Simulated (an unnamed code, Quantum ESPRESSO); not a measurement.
# Zr(0001), 4 layers, one monolayer of S on fcc sites against a metal electrode, part 2 of 6

Wanted: the capacitance of Zr(0001), 4 layers, one monolayer of S on fcc sites by the effective screening medium.

Quantum ESPRESSO 7.5; plane-wave DFT, PBE, GBRV ultrasoft pseudopotentials; geometry by the unnamed code with PAW datasets.

So far. Step 2 (Relaxation with the unnamed code): The relaxation lowers the energy by 145 meV an atom. Held were the atoms numbered 1 and 2; the forces quoted are those on the free ones.

**3. Self-consistent run: charge -0.0271 e**

ESM with bc3 puts vacuum below and a metal electrode at the cell's upper end, z = c/2, which holds the counter charge and sets the zero of potential. tot_charge counts missing electrons, so a negative value adds electrons. The energies and forces that the log prints for charged cells are not used here.

Level of this step: plane-wave DFT, PBE, GBRV ultrasoft pseudopotentials (Quantum ESPRESSO 7.5).

Input file q0.in:

```
&control
  prefix = 'q0'
  outdir = './out'
  pseudo_dir = './pseudo'
  calculation = 'scf'
  tprnfor = .true.
/
&system
  ibrav = 0
  nat = 5
  ntyp = 2
  ecutwfc = 40
  ecutrho = 200
  occupations = 'smearing'
  smearing = 'mv'
  degauss = 0.02
  assume_isolated = 'esm'
  esm_bc = 'bc3'
  tot_charge = -0.0271
/
&electrons
  conv_thr = 1e-08
  mixing_beta = 0.4
  electron_maxstep = 120
  mixing_mode = 'local-TF'
/
ATOMIC_SPECIES
  Zr  91.2240  zr_pbe_v1.uspp.F.UPF
  S   32.0600  s_pbe_v1.4.uspp.F.UPF
CELL_PARAMETERS angstrom
  3.22999999998630 0.00000000000000 0.00000000000000
  1.61499999999315 2.79726205421187 0.00000000000000
  0.00000000000000 0.00000000000000 25.71808500000000
ATOMIC_POSITIONS crystal
  Zr  0.666666666667 0.666666666667 -0.107813000259
  Zr  -0.000000000000 -0.000000000000 -0.007778530359
  Zr  0.666666666667 0.666666666667 0.094231483546
  Zr  -0.000000000000 -0.000000000000 0.196352236674
  S   0.333333333333 0.333333333333 0.259900529327
K_POINTS automatic
  12 12 1 0 0 0
```

Started as:

```console
> OMP_NUM_THREADS=1 mpirun -n 4 pw.x -nk 4 -in q0.in > q0.out
```

Output:

```text
Program PWSCF v.7.5 starts
[citation notice left out]

     Parallel version (MPI & OpenMP), running on       4 processor cores
     Number of MPI processes:                 4
     Threads/MPI process:                     1

     MPI processes distributed on     1 nodes
[...]
Current dimensions of program PWSCF are:
     Max number of different atomic species (ntypx) = 10
     Max number of k-points (npk) =  40000
     Max angular momentum in pseudopotentials (lmaxx) =  4
     Message from routine setup:
     using ibrav=0 with symmetry is DISCOURAGED, use correct ibrav instead

     K-points division:     npool     =       4
     Subspace diagonalization in iterative solution of the eigenvalue problem:
     a serial algorithm will be used

     G-vector sticks info
     --------------------
     sticks:   dense  smooth     PW     G-vecs:    dense   smooth      PW
     Sum         511     421    121                74985    53775    9387

     Using Slab Decomposition

     bravais-lattice index     =            0
     lattice parameter (alat)  =       6.1038  a.u.
     unit-cell volume          =    1568.0897 (a.u.)^3
     number of atoms/cell      =            5
     number of atomic types    =            2
     number of electrons       =        54.03
     number of Kohn-Sham states=           32
     kinetic-energy cutoff     =      40.0000  Ry
     charge density cutoff     =     200.0000  Ry
     scf convergence threshold =      1.0E-08
     mixing beta               =       0.4000
     number of iterations used =            8  local-TF  mixing
     Exchange-correlation=  SLA  PW   PBX  PBC
                           (   1   4   3   4   0   0   0)

     Effective Screening Medium Method
     =================================
     Boundary Conditions: Vacuum-Slab-Metal
     total charge in unit cell        =  -0.0271
     grid points for fit at edges     =        4

     celldm(1)=   6.103815  celldm(2)=   0.000000  celldm(3)=   0.000000
     celldm(4)=   0.000000  celldm(5)=   0.000000  celldm(6)=   0.000000

     crystal axes: (cart. coord. in units of alat)
               a(1) = (   1.000000   0.000000   0.000000 )
               a(2) = (   0.500000   0.866025   0.000000 )
               a(3) = (   0.000000   0.000000   7.962255 )

     reciprocal axes: (cart. coord. in units 2 pi/alat)
               b(1) = (  1.000000 -0.577350  0.000000 )
               b(2) = (  0.000000  1.154701  0.000000 )
               b(3) = (  0.000000  0.000000  0.125593 )

     PseudoPot. # 1 for Zr read from file:
     ./pseudo/zr_pbe_v1.uspp.F.UPF
     Pseudo is Ultrasoft + core correction, Zval = 12.0
     Generated by new atomic code, or converted to UPF format
     Using radial grid of  887 points,  6 beta functions with:
                l(1) =   0
                l(2) =   0
                l(3) =   1
                l(4) =   1
                l(5) =   2
                l(6) =   2
     Q(r) pseudized with  6 coefficients,  rinner =    1.200   1.200   1.200
                                                       1.200   1.200

     PseudoPot. # 2 for S  read from file:
     ./pseudo/s_pbe_v1.4.uspp.F.UPF
     Pseudo is Ultrasoft + core correction, Zval =  6.0
     Generated by new atomic code, or converted to UPF format
     Using radial grid of  907 points,  6 beta functions with:
                l(1) =   0
                l(2) =   0
                l(3) =   1
                l(4) =   1
                l(5) =   2
                l(6) =   2
     Q(r) pseudized with  8 coefficients,  rinner =    1.300   1.300   1.300
                                                       1.300   1.300

     atomic species   valence    mass     pseudopotential
     Zr               12.00    91.22400     Zr( 1.00)
     S                 6.00    32.06000     S ( 1.00)

      6 Sym. Ops. (no inversion) found

   Cartesian axes

     site n.     atom                  positions (alat units)
         1        Zr     tau(   1) = (   1.0000000   0.5773503  -0.8584346  )
         2        Zr     tau(   2) = (  -0.0000000  -0.0000000  -0.0619346  )
         3        Zr     tau(   3) = (   1.0000000   0.5773503   0.7502951  )
         4        Zr     tau(   4) = (   0.0000000   0.0000000   1.5634067  )
         5        S      tau(   5) = (   0.5000000   0.2886751   2.0693944  )

     number of k points=    19  Marzari-Vanderbilt smearing, width (Ry)=  0.0200
                       cart. coord. in units 2pi/alat
        k(    1) = (   0.0000000   0.0000000   0.0000000), wk =   0.0138889
        k(    2) = (   0.0000000   0.0962250   0.0000000), wk =   0.0833333
        k(    3) = (   0.0000000   0.1924501   0.0000000), wk =   0.0833333
        k(    4) = (   0.0000000   0.2886751   0.0000000), wk =   0.0833333
        k(    5) = (   0.0000000   0.3849002   0.0000000), wk =   0.0833333
        k(    6) = (   0.0000000   0.4811252   0.0000000), wk =   0.0833333
        k(    7) = (   0.0000000  -0.5773503   0.0000000), wk =   0.0416667
        k(    8) = (   0.0833333   0.1443376   0.0000000), wk =   0.0833333
        k(    9) = (   0.0833333   0.2405626   0.0000000), wk =   0.1666667
        k(   10) = (   0.0833333   0.3367877   0.0000000), wk =   0.1666667
[...]
k(   19) = (   0.3333333  -0.5773503   0.0000000), wk =   0.0277778

     Dense  grid:    74985 G-vectors     FFT dimensions: (  27,  27, 225)

     Smooth grid:    53775 G-vectors     FFT dimensions: (  25,  25, 200)

     Initial potential from superposition of free atoms

     starting charge      53.9914, renormalised to      54.0271

     negative rho (up, down):  2.412E-01 0.000E+00
     Starting wfcs are   56 randomized atomic wfcs

     Self-consistent Calculation

     iteration #  1     ecut=    40.00 Ry     beta= 0.40
     Davidson diagonalization with overlap
     ethr =  1.00E-02,  avg # of iterations =  1.0

     negative rho (up, down):  2.407E-01 0.000E+00

     total energy              =    -420.71715842 Ry
     estimated scf accuracy    <      11.54711790 Ry

     iteration #  2     ecut=    40.00 Ry     beta= 0.40
[...]
negative rho (up, down):  2.417E-01 0.000E+00

[...]
total energy              =    -420.53858708 Ry
     estimated scf accuracy    <       4.73764354 Ry

[...]
negative rho (up, down):  2.455E-01 0.000E+00

[...]
total energy              =    -420.78532174 Ry
     estimated scf accuracy    <       0.21728273 Ry

     iteration #  9     ecut=    40.00 Ry     beta= 0.40
[...]
negative rho (up, down):  2.465E-01 0.000E+00

[...]
total energy              =    -420.80566349 Ry
     estimated scf accuracy    <       0.11323279 Ry

     iteration # 10     ecut=    40.00 Ry     beta= 0.40
[...]
negative rho (up, down):  2.469E-01 0.000E+00

[...]
total energy              =    -420.81893943 Ry
     estimated scf accuracy    <       0.06684509 Ry

     iteration # 11     ecut=    40.00 Ry     beta= 0.40
[...]
negative rho (up, down):  2.473E-01 0.000E+00

[...]
total energy              =    -420.83778240 Ry
     estimated scf accuracy    <       0.10345643 Ry

     iteration # 12     ecut=    40.00 Ry     beta= 0.40
[...]
negative rho (up, down):  2.453E-01 0.000E+00

[...]
total energy              =    -420.83484284 Ry
     estimated scf accuracy    <       0.00859234 Ry

     iteration # 13     ecut=    40.00 Ry     beta= 0.40
[...]
c_bands:  2 eigenvalues not converged
     c_bands:  4 eigenvalues not converged
     c_bands:  5 eigenvalues not converged
     c_bands:  1 eigenvalues not converged
     c_bands:  2 eigenvalues not converged
[...]
negative rho (up, down):  2.456E-01 0.000E+00

[...]
total energy              =    -420.84560576 Ry
     estimated scf accuracy    <       0.33079628 Ry

     iteration # 14     ecut=    40.00 Ry     beta= 0.40
[...]
c_bands:  1 eigenvalues not converged
[...]
negative rho (up, down):  2.453E-01 0.000E+00

[...]
total energy              =    -420.82248663 Ry
     estimated scf accuracy    <       0.14614807 Ry

[...]
iteration # 36     ecut=    40.00 Ry     beta= 0.40
[...]
c_bands:  1 eigenvalues not converged
[...]
negative rho (up, down):  2.460E-01 0.000E+00

[...]
total energy              =    -420.76534116 Ry
     estimated scf accuracy    <       0.00000031 Ry

     iteration # 37     ecut=    40.00 Ry     beta= 0.40
[...]
negative rho (up, down):  2.460E-01 0.000E+00

[...]
total energy              =    -420.76550283 Ry
     estimated scf accuracy    <       0.00000016 Ry

     iteration # 38     ecut=    40.00 Ry     beta= 0.40
[...]
negative rho (up, down):  2.460E-01 0.000E+00

[...]
total energy              =    -420.76520976 Ry
     estimated scf accuracy    <       0.00000008 Ry

     iteration # 39     ecut=    40.00 Ry     beta= 0.40
[...]
negative rho (up, down):  2.460E-01 0.000E+00

[...]
total energy              =    -420.76505130 Ry
     estimated scf accuracy    <       0.00000003 Ry

     iteration # 40     ecut=    40.00 Ry     beta= 0.40
[...]
negative rho (up, down):  2.460E-01 0.000E+00

[...]
total energy              =    -420.76504248 Ry
     estimated scf accuracy    <       0.00000003 Ry

     iteration # 41     ecut=    40.00 Ry     beta= 0.40
[...]
negative rho (up, down):  2.460E-01 0.000E+00

[...]
total energy              =    -420.76501997 Ry
     estimated scf accuracy    <       0.00000002 Ry

     iteration # 42     ecut=    40.00 Ry     beta= 0.40
[...]
negative rho (up, down):  2.460E-01 0.000E+00

[...]
total energy              =    -420.76498882 Ry
     estimated scf accuracy    <       0.00000001 Ry

     iteration # 43     ecut=    40.00 Ry     beta= 0.40
[...]
negative rho (up, down):  2.460E-01 0.000E+00

[...]
End of self-consistent calculation

          k = 0.0000 0.0000 0.0000 (  6709 PWs)   bands (ev):

   -52.0379 -51.7202 -51.5687 -51.3861 -30.2889 -29.9278 -29.6706 -29.6706
   -29.6310 -29.3904 -29.3904 -29.3208 -29.2452 -29.2452 -29.1149 -29.1149
   -15.9503  -8.1903  -7.6197  -6.8194  -6.0795  -4.1172  -4.1172  -3.5240
    -3.0892  -2.5055  -2.2701  -2.1252  -2.1216  -2.0237  -2.0163  -1.9966

          k = 0.0000 0.0962 0.0000 (  6685 PWs)   bands (ev):

   -52.0321 -51.7144 -51.5632 -51.3804 -30.2762 -29.9202 -29.7224 -29.6818
   -29.6250 -29.4368 -29.4015 -29.3330 -29.2790 -29.2562 -29.1619 -29.1256
   -15.8797  -8.0071  -7.4599  -6.6587  -5.9002  -4.5840  -4.1134  -3.3905
    -3.1462  -2.6234  -2.5117  -2.3721  -2.1507  -1.9631  -1.8787  -1.8722

          k = 0.0000 0.1925 0.0000 (  6653 PWs)   bands (ev):

   -52.0162 -51.6986 -51.5480 -51.3648 -30.2425 -29.9188 -29.8301 -29.7123
   -29.6369 -29.5494 -29.4317 -29.4135 -29.3508 -29.2859 -29.2548 -29.1546
   -15.6832  -7.5015  -7.0414  -6.2869  -5.5150  -5.2014  -4.1494  -3.5943
    -3.3778  -3.1013  -2.8704  -2.5939  -2.4149  -2.0007  -1.7428  -1.5799

          k = 0.0000 0.2887 0.0000 (  6673 PWs)   bands (ev):

   -51.9944 -51.6768 -51.5272 -51.3434 -30.2034 -30.0391 -29.8691 -29.7537
   -29.7174 -29.6578 -29.5487 -29.4727 -29.4531 -29.3263 -29.2952 -29.1940
   -15.4031  -6.9119  -6.6202  -6.2087  -5.5316  -4.9152  -4.2797  -3.9952
    -3.7737  -3.4754  -3.1354  -2.8675  -2.4913  -2.2049  -1.9482  -1.4850

          k = 0.0000 0.3849 0.0000 (  6690 PWs)   bands (ev):

   -51.9725 -51.6549 -51.5063 -51.3219 -30.2227 -30.1581 -29.9241 -29.8443
   -29.7946 -29.7401 -29.6615 -29.5132 -29.4801 -29.3664 -29.3207 -29.2329
   -15.1041  -7.2425  -6.1246  -5.9907  -5.4434  -4.9551  -4.4603  -4.3025
    -4.0579  -3.6716  -2.9779  -2.8878  -2.3753  -2.1617  -2.0100  -1.6765

          k = 0.0000 0.4811 0.0000 (  6716 PWs)   bands (ev):

   -51.9564 -51.6388 -51.4909 -51.3061 -30.3277 -30.1924 -29.9720 -29.9389
   -29.8518 -29.8243 -29.6515 -29.5426 -29.4778 -29.3955 -29.3441 -29.2612
   -14.8684  -7.6755  -6.0911  -5.6867  -5.5032  -5.1944  -4.6055  -4.5026
    -4.1432  -3.6719  -3.0730  -2.6927  -2.0820  -1.8439  -1.8397  -1.5480

[...]
the Fermi energy is    -3.0031 ev

!    total energy              =    -420.76501680 Ry
     estimated scf accuracy    <          5.2E-09 Ry
     smearing contrib. (-TS)   =      -0.00165386 Ry
     internal energy E=F+TS    =    -420.76336294 Ry

     The total energy is F=E-TS. E is the sum of the following terms:
     one-electron contribution =  -39638.38241864 Ry
     hartree contribution      =   19808.77470638 Ry
     xc contribution           =     -79.56116553 Ry
     ewald contribution        =   19488.40551485 Ry

     convergence has been achieved in  43 iterations

     negative rho (up, down):  2.460E-01 0.000E+00

     Forces acting on atoms (cartesian axes, Ry/au):

     atom    1 type  1   force =     0.00000000    0.00000000    0.02023236
     atom    2 type  1   force =     0.00000000    0.00000000   -0.01992776
     atom    3 type  1   force =     0.00000000    0.00000000    0.00114378
     atom    4 type  1   force =     0.00000000    0.00000000   -0.00307522
     atom    5 type  2   force =     0.00000000    0.00000000    0.00200551

     Total force =     0.028657     Total SCF correction =     0.000282

[...]
=------------------------------------------------------------------------------=
   JOB DONE.
=------------------------------------------------------------------------------=
[...]
```

Numbers from this step:

```
Fermi energy                                                   : -3.003 eV
vacuum line at the lower end of the cell, over the Fermi level : 4.183 eV
slope of the potential above                                   : -0.5433 eV/Å
vacuum line at the upper end of the cell, over the Fermi level : 3.003 eV
```

The potential energy, planar mean oscillates, so the rows of the table below give means over windows of 2.58 Å about each position, cut where the curve ends. Its maxima inside the range that stand out by 2 % of the span (Å: eV): -1.5: -0.0854, 1.1: -0.0413, 3.8: 0.171, 5.9: -5.13, 8.5: 5.19. Its minima: -2.7: -26.8, -0.2: -26.6, 2.4: -26.5, 5.0: -26.6, 6.6: -12.5.

Electrostatic potential energy of an electron; zero at the Fermi level. Potential energy, planar mean against z; means over each step:

| z (Å) | potential energy, planar mean (eV) |
| --- | --- |
| -11.51 | 4.18 |
| -8.93 | 4.18 |
| -6.35 | 4.10 |
| -3.77 | -7.35 |
| -1.19 | -11.0 |
| 1.39 | -10.6 |
| 3.97 | -10.4 |
| 6.55 | -7.32 |
| 9.13 | 4.85 |
| 11.71 | 3.68 |

The run needed 43 iterations to bring the estimated error under 1e-08 Ry.

Inside the slab this potential holds the local part of the pseudopotentials, which can be repulsive at the nuclei; only its value in the vacuum has a meaning of its own.

Gauss's law asks for a slope of 180.95 q/A = -0.543 eV/Å in the gap; the run gives -0.543.

(Continued in part 3 of 6.)

[Logs are printed without paths, hosts, clocks, repeated set-up lines and the standing remarks that a program may print on its own settings, such as how far it seeks lower states.]

[Hosts, paths, dates, database ids (printed as entryN), source tags and the programs' standing remarks are cut or masked in the printed files.]

[Maps of the electrostatic potential energy from the unnamed code leave out the sawtooth potential of an applied field or a dipole correction, so their vacuum need not be flat; planar profiles and work functions include it.]
